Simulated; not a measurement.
# Ionic part of the dielectric constant of SnF4, mode by mode

All numbers below come from DFT PBE, scalar-relativistic, plane waves, PAW. Cutoff 420 eV, 8×8×8 k-points (Γ-centred), fixed occupations. No spin polarisation. Phonons by linear response, acoustic sum rule imposed.

Space group I4/mmm (No. 139), tetragonal, a = 4.161 Å, c = 8.793 Å. Around Sn lie 2 F at 1.90 Å and 4 F at 2.08 Å; F on a site of symmetry 4mm is surrounded by 1 Sn at 1.90 Å; F on a site of symmetry mmm has 2 Sn at 2.08 Å.

The cell was found from a structure generator's guess, not taken from experiment. Spin–orbit coupling is left out, which matters for heavy elements. No dispersion correction is applied, so modes and constants that involve weak contacts between layers, chains or molecules come out too soft.

The primitive cell has V = 76.11 Å³ and ε∞,zz = 2.306. Each polar mode adds Δε = (4.92064×10⁷/V)·S/ν² along z, with S its oscillator strength in e²/amu, ν in cm⁻¹ and V in Å³.

Question: From these modes, find each Δε and ε0,zz.
```json
{"ν (cm⁻¹)": "206.09", "S_zz (e²/amu)": "0.05206"}
{"ν (cm⁻¹)": "653.10", "S_zz (e²/amu)": "0.1796"}
```

Answer:
```csv
ν (cm⁻¹),Δε
206.09,0.79
653.10,0.27
```

The sum is 1.06, so ε0,zz = 3.37; the run's tensor has 3.37.

Question: Where do the longitudinal modes lie for a wave vector along z?

Answer: At 235.22, 691.84 cm⁻¹. The Lyddane–Sachs–Teller product Π(ν_LO/ν_TO)² = 1.46 agrees with ε0/ε∞ = 1.46.

Timing: the PBE phonon run behind this took 4.4 min on 3 threads of Arm Neoverse V1, with a peak memory of 2 GiB. The command was `dft run input.yaml --threads 3 --pin off --max-ram 7680MiB --backend cpu --events-out ev --progress --plain --runs-dir out`. The host was shared, and the program was a development build.
